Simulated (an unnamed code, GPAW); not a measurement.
## A script for AlGaN2 (GLLB-SC)

These are simulated results from GPAW 26.7.0, not measurements. The cell was built from a prototype and was relaxed with r2SCAN in plane waves (unnamed code). It may be hypothetical. All runs are without spin polarisation.

The symmetry is P3m1 (No. 156, trigonal); conventional cell a = 3.143 Å, c = 5.093 Å, 10.90 Å³ an atom. Al has 4 N at 1.89–1.90 Å; Ga has 4 N at 1.93–1.96 Å; N has 1 Al at 1.89 Å and 3 Ga at 1.93 Å; N has 3 Al at 1.90 Å and 1 Ga at 1.96 Å.

GLLB-SC is a model potential. Its fundamental gap is the Kohn-Sham gap plus a derivative discontinuity, which the script evaluates at the band edges among the listed k points. Its total energy isn't variational and serves nothing here.

Input script:

```python
import json
from ase import Atoms
from gpaw import GPAW, PW, FermiDirac

atoms = Atoms(['Al', 'Ga', 'N', 'N'],
              cell=[[3.14342523, 0.0, 0.0], [-1.57171261, 2.7222861, 0.0], [0.0, 0.0, 5.09297802]],
              scaled_positions=[[0.333333333, 0.666666667, -0.00272867], [0.666666667, 0.333333333, 0.499273622], [0.333333333, 0.666666667, 0.369034842], [0.666666667, 0.333333333, 0.884420206]],
              pbc=True)
calc = GPAW(mode=PW(400), xc='GLLBSC', kpts={'size': (6, 6, 4), 'gamma': True},
            occupations=FermiDirac(0.02), maxiter=100, legacy_gpaw=True, txt='gpaw.txt')
atoms.calc = calc
res = {'energy': atoms.get_potential_energy(force_consistent=True)}
res['electrons'] = calc.get_number_of_electrons()
res['k'] = calc.get_ibz_k_points().tolist()
res['levels'] = [calc.get_eigenvalues(kpt=i).tolist() for i in range(len(res['k']))]
points = [[0.0, 0.0, 0.0], [0.5, 0.0, 0.0], [0.333333, 0.333333, 0.0], [0.0, 0.0, 0.5], [0.5, 0.0, 0.5], [0.333333, 0.333333, 0.5]]
bands = calc.fixed_density(kpts=points, symmetry='off', nbands=round(res['electrons']) // 2 + 6, convergence={'bands': -2}, txt='bands.txt')
res['points'] = [bands.get_eigenvalues(kpt=i).tolist() for i in range(len(points))]
homo, lumo = bands.get_homo_lumo()
potential = calc.hamiltonian.xc.response.calculate_discontinuity_potential(homo, lumo)
res['discontinuity'] = bands.hamiltonian.xc.response.calculate_discontinuity(potential)
json.dump(res, open('results.json', 'w'))
print('free energy (eV):', round(res['energy'], 5))
```

Command: `python run.py`.

The log gpaw.txt, trimmed of paths, versions and times, then the last line on the terminal. An iter line gives the energy in eV and the logarithms of the changes of orbitals (plane waves alone) and density (c: converged):

```
___ ___ ___ _ _ _
 |   |   |_  | | | |

 | | | | | . | | | |

 |__ |  _|___|_____|  26.7.0
 |___|_|

Input parameters:
  kpts: {gamma: True,
         size: (6, 6, 4)}
  maxiter: 100
  mode: {ecut: 400.0,
         name: pw}
  occupations: {fixmagmom: False,
                name: fermi-dirac,
                width: 0.02}
  xc: GLLBSC

System changes: positions, numbers, cell, pbc, initial_charges, initial_magmoms

Initialize ...

species:
  Al:
    name:    Aluminium
    Z:       13.0
    valence: 3
    core:    10
    charge:  0.0  # [|e|]
    compensation charges:
      type: gauss
      rc: 0.34  # [Å]
      lmax: 2
    cutoffs:
      filter: 1.91  # [Å]
      core: 2.36  # [Å]
    projectors
    | kind |    occ | energy [eV] | rcut [Å] |

    |------|--------|-------------|----------|

    |   3s |  2.000 |      -7.950 |    1.085 |

    |   3p |  1.000 |      -3.225 |    1.085 |

    |    s |        |      19.261 |    1.085 |

    |    p |        |      23.986 |    1.085 |

    |    d |        |       0.000 |    1.085 |

    Using partial waves for Al as LCAO basis

  Ga:
    name:    Gallium
    Z:       31.0
    valence: 3
    core:    28
    charge:  0.0  # [|e|]
    compensation charges:
      type: gauss
      rc: 0.37  # [Å]
      lmax: 2
    cutoffs:
      filter: 2.06  # [Å]
      core: 4.02  # [Å]
    projectors
    | kind |    occ | energy [eV] | rcut [Å] |

    |------|--------|-------------|----------|

    |   4s |  2.000 |      -9.380 |    1.164 |

    |   4p |  1.000 |      -3.146 |    1.164 |

    |    s |        |      17.831 |    1.164 |

    |    p |        |      24.065 |    1.164 |

    |    d |        |       0.000 |    1.164 |

    Using partial waves for Ga as LCAO basis

  N:
    name:    Nitrogen
    Z:       7.0
    valence: 5
    core:    2
    charge:  0.0  # [|e|]
    compensation charges:
      type: gauss
      rc: 0.18  # [Å]
      lmax: 2
    cutoffs:
      filter: 1.11  # [Å]
      core: 0.96  # [Å]
    projectors
    | kind |    occ | energy [eV] | rcut [Å] |

    |------|--------|-------------|----------|

    |   2s |  2.000 |     -22.351 |    0.603 |

    |   2p |  3.000 |     -10.227 |    0.529 |

    |    s |        |       4.860 |    0.603 |

    |    p |        |      16.985 |    0.529 |

    |    d |        |       0.000 |    0.577 |

    Using partial waves for N as LCAO basis

Reference energy: -62384.850361  # eV

Spin-paired calculation

Convergence criteria:
 Maximum [total energy] change in last 3 cyles: 0.0005 eV / valence electron
 Maximum integral of absolute [dens]ity change: 0.0001 electrons / valence electron
 Maximum integral of absolute [eigenst]ate change: 4e-08 eV^2 / valence electron
 Maximum number of scf [iter]ations: 100
 (Square brackets indicate name in SCF output, whereas a 'c' in
 the SCF output indicates the quantity has converged.)

Symmetries present (total): 2

  ( 1  1  0)  ( 1  0  0)
  ( 0 -1  0)  ( 0  1  0)
  ( 0  0  1)  ( 0  0  1)

144 k-points: 6 x 6 x 4 Monkhorst-Pack grid + [1/12,1/12,1/8]
47 k-points in the irreducible part of the Brillouin zone
       k-points in crystal coordinates                weights
   0:     0.00000000    0.00000000    0.00000000          1/144
   1:     0.00000000    0.00000000    0.25000000          2/144
   2:     0.00000000    0.00000000    0.50000000          1/144
   3:     0.16666667   -0.33333333    0.00000000          2/144
   4:     0.16666667   -0.33333333    0.25000000          4/144
   5:     0.16666667   -0.33333333    0.50000000          2/144
   6:     0.16666667   -0.16666667   -0.25000000          4/144
   7:     0.16666667   -0.16666667    0.00000000          4/144
   8:     0.16666667   -0.16666667    0.25000000          4/144
   9:     0.16666667   -0.16666667    0.50000000          4/144
          ...
  46:     0.50000000    0.50000000    0.50000000          2/144

Wave functions: Plane wave expansion
  Cutoff energy: 400.000 eV
  Number of coefficients (min, max): 779, 808
  Pulay-stress correction: 0.000000 eV/Ang^3 (de/decut=0.000000)
  Using FFTW library
  ScaLapack parameters: grid=1x1, blocksize=None
  Wavefunction extrapolation:
    Improved wavefunction reuse through dual PAW basis

Occupation numbers: Fermi-Dirac:
  width: 0.0200  # eV

Eigensolver
   Davidson(niter=2)

Densities:
  Coarse grid: 15*15*24 grid
  Fine grid: 30*30*48 grid
  Total Charge: 0.000000

Density mixing:
  Method: separate
  Backend: msr1
  Linear mixing parameter: 0.05
  old densities: 10
  Width of damping distribution: 1.1
  Damping of long wavelength oscillations: 20

Hamiltonian:
  XC and Coulomb potentials evaluated on a 30*30*48 grid
  Using the GLLBSC Exchange-Correlation functional
  External potential:
    NoExternalPotential

XC parameters: GLLBSC functional being used consists of
  -----------------------------------------------------------------------
  | Weight | Module     | Description                                   |

  -----------------------------------------------------------------------
  |  1.000 | SCREENING  | GGA_X_PBE_SOL with 2 nearest neighbor stencil |

  |  1.000 | RESPONSE   | eps=0.0500 eV                                 |

  |  1.000 | XC         | GGA_C_PBE_SOL with 2 nearest neighbor stencil |

  -----------------------------------------------------------------------

Total number of cores used: 1

Number of atoms: 4
Number of atomic orbitals: 16
Number of bands in calculation: 14
Number of valence electrons: 16
Bands to converge: occupied

... initialized

Initializing position-dependent things.

Density initialized from atomic densities
Creating initial wave functions:
  14 bands from LCAO basis set
Positions:
   0 Al     0.000000    1.814857   -0.013897    ( 0.0000,  0.0000,  0.0000)
   1 Ga     1.571713    0.907429    2.542790    ( 0.0000,  0.0000,  0.0000)
   2 N      0.000000    1.814857    1.879486    ( 0.0000,  0.0000,  0.0000)
   3 N      1.571713    0.907429    4.504333    ( 0.0000,  0.0000,  0.0000)

Unit cell:
           periodic     x           y           z      points  spacing
  1. axis:    yes    3.143425    0.000000    0.000000    15     0.1815
  2. axis:    yes   -1.571713    2.722286    0.000000    15     0.1815
  3. axis:    yes    0.000000    0.000000    5.092978    24     0.2122

  Lengths:   3.143425   3.143425   5.092978
  Angles:   90.000000  90.000000 120.000000

Effective grid spacing dv^(1/3) = 0.2006

iter:   1   -30.316064
iter:   2   -29.684586   -1.50  -0.52
iter:   3   -23.787632   -0.15  -0.55
iter:   4   -24.109100   -1.87  -1.19
iter:   5   -24.340860   -1.48  -1.35
iter:   6   -23.901306   -1.97  -1.37
iter:   7   -23.858357   -2.78  -2.12
iter:   8   -23.893287   -3.96  -2.55
iter:   9   -23.884245   -4.35  -2.73
iter:  10   -23.883269   -4.76  -3.31
iter:  11   -23.884994c  -5.65  -3.40
iter:  12   -23.886263c  -6.21  -3.75
iter:  13   -23.886234c  -6.93  -4.21c
iter:  14   -23.886234c  -7.66c -4.58c

Converged after 14 iterations.

Energy contributions relative to reference atoms: (reference = -62384.850361)

Kinetic:        +38.073279
Potential:      -26.467719
External:        +0.000000
XC:             -35.522698
Entropy (-ST):   -0.000000
Local:           +0.030904
SIC:             +0.000000
--------------------------
Free energy:    -23.886234
Extrapolated:   -23.886234

GLLBSC response reference energy: 4.69731 eV (from HOMO)

Showing only first 2 kpts
 Kpt  Band  Eigenvalues  Occupancy
  0     6      4.69722    2.00000
  0     7      4.69741    2.00000
  0     8      7.70567    0.00000
  0     9     10.86382    0.00000

  1     6      4.59605    2.00000
  1     7      4.59627    2.00000
  1     8      8.79837    0.00000
  1     9     10.91879    0.00000

Fermi level: 5.90187

Gap: 3.008 eV
Transition (v -> c):
  (s=0, k=0, n=7, [0.00, 0.00, 0.00]) -> (s=0, k=0, n=8, [0.00, 0.00, 0.00])
No difference between direct/indirect transitions

free energy (eV): -23.88623
```

The gap in the log is over the mesh alone; results.json adds the listed points. GLLB-SC gives a gap of 4.18 eV (3.008 eV Kohn-Sham over the listed points plus 1.176 eV discontinuity). On the same cell, plane-wave PBE (unnamed code, 12×12×6 k points and the special points) gives a gap of 2.90 eV and r2SCAN a gap of 3.39 eV; on shared hosts these took about 9.6 and 20 core-seconds on the 4-atom cell. Semilocal gaps usually lie below measured ones.
